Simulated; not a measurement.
Method: DFT PBE, scalar-relativistic, plane waves, PAW. Settings: cutoff 420 eV, Γ-centred meshes spaced at most about 0.3 Å⁻¹ (2π included), Gaussian smearing. No spin polarisation.

Each guess is relaxed in cell and atoms at zero pressure, on a coarse mesh first where it starts far from rest and then on a converged one. The steps can't lower the symmetry of the start, but it can rise. Energies are static (0 K, no zero-point motion).

Two unrelaxed guesses for Mg2CdTe3:

A.

```
Mg Cd Te
1.0
     4.24406    0.00000    0.00000
    -2.12203    3.67547    0.00000
     0.00000    0.00000   20.73175
Mg Cd Te
4 2 6
Direct
  0.00000 0.00000 0.16667
  0.00000 0.00000 0.83333
  0.00000 0.00000 0.33333
  0.00000 0.00000 0.66667
  0.00000 0.00000 0.50000
  0.00000 0.00000 0.00000
  0.33333 0.66667 0.08333
  0.33333 0.66667 0.41667
  0.33333 0.66667 0.75000
  0.66667 0.33333 0.25000
  0.66667 0.33333 0.58333
  0.66667 0.33333 0.91667
```

B.

```
Mg Cd Te
1.0
     4.25097    0.00000    0.00000
    -2.12549    3.68145    0.00000
     0.00000    0.00000   20.66439
Mg Cd Te
4 2 6
Cartesian
  0.0000 2.4543 13.7486
  0.0000 2.4543 20.6367
  2.1255 1.2271 3.4164
  2.1255 1.2271 10.3045
  0.0000 2.4543 6.8606
  2.1255 1.2271 17.1928
  0.0000 2.4543 2.5762
  0.0000 2.4543 9.4643
  0.0000 2.4543 16.3526
  2.1255 1.2271 6.0204
  2.1255 1.2271 12.9084
  2.1255 1.2271 19.7965
```

Question: Do they relax into the same structure? If not, which is lower?

Answer: No. B ends lower, by 105 meV/atom. A: P6_3/mmc at 26.9 Å³/atom → P6_3/mmc at 27.5 Å³/atom; B: P6_3mc at 26.9 Å³/atom → P6_3mc at 35.1 Å³/atom. Counting Te atoms around Cd and Mg (those within 1.25 times the shortest such distance or 1.15 times the sum of covalent radii, 1.27 where that leaves under three), the end of A has Mg 6, Cd 6 and the end of B has Mg 4, Cd 4. End of A. Conventional cell: a = 4.281 Å, c = 20.816 Å. Mg is surrounded by 6 Te at 2.99–3.01 Å, 1 Mg at 3.43 Å and 1 Cd at 3.49 Å; Cd has 6 Te at 3.06 Å and 2 Mg at 3.49 Å; Te on a site of symmetry 3m has 3 Mg at 2.99 Å and 3 Cd at 3.06 Å; 1 more site not described. End of B. Conventional cell: a = 4.633 Å, c = 22.647 Å. Mg on its first site has 4 Te at 2.82–2.83 Å; around Cd lie 4 Te at 2.86–2.87 Å; around Te on its first site lie 4 Mg at 2.82–2.83 Å; 3 more sites not described.

Ends held by symmetry can be saddle points. Neither end is the lowest form computed: that has Mg and Cd ordered on zinc blende sites, space group P3m1 (No. 156) and lies 1 meV/atom below the better end. Spin–orbit coupling, which can matter for Te, is left out. Some types were kept out of the candidates beforehand, so the set may lack a known form.
